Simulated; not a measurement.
Structures of CsHS: which is lowest?

Plane-wave DFT with scalar-relativistic PAW potentials, cutoff 420 eV, Γ-centred meshes chosen by cell and gap, Gaussian smearing with energies taken to zero width. Every cell was relaxed (cell and atoms) in a run of its own, within the symmetry of its start. Functional: PBEsol.

Relaxed structures (starts from databases or built by putting these elements on another compound's sites):
A. Cmcm, 6 atoms in the computed cell, a = 5.167 Å, b = 7.342 Å, c = 9.065 Å; sites (symmetry × multiplicity) Cs 2/m.. × 4, H m2m × 4, S m2m × 4; start: built
B. P4/nmm, 6 atoms in the computed cell, a = 6.271 Å, c = 3.829 Å; sites (symmetry × multiplicity) Cs -4m2 × 2, H 4mm × 2, S 4mm × 2; start: built

Question: Rank them by energy. Could pressure change the order?

Answer:
| structure | group | E − E(lowest) (meV/atom) | V (Å³/atom) | gap on mesh (eV) |
| --- | --- | --- | --- | --- |
| A | Cmcm | 0.0 | 28.66 | 3.05 |
| B | P4/nmm | 2.9 | 25.10 | 2.68 |

A is lowest, 3 meV/atom under B. B is denser by 3.56 Å³/atom, so pressure favours it: ΔE/ΔV, with ΔE in eV and 1 eV/Å³ = 160.2 GPa, gives about 0.1 GPa for equal enthalpy if both cells were rigid, a rough figure since the two compress differently. Other structures may lie lower than all of these, and vibrations aren't counted.

Spin-orbit coupling is left out, which matters for the bands of heavy elements.

Time and hardware: of two timed runs behind this (PBEsol cell relaxation; inputs of 6 atoms), the shorter took 28 s of wall time and the longer 44 s, on one thread of Arm Neoverse V1. Launch command: `dft run input.yaml --threads 1 --pin off --max-ram 2560MiB --backend cpu --events-out ev --progress --plain --runs-dir out`. The hosts were shared, so the times are rough. The program was a development build.
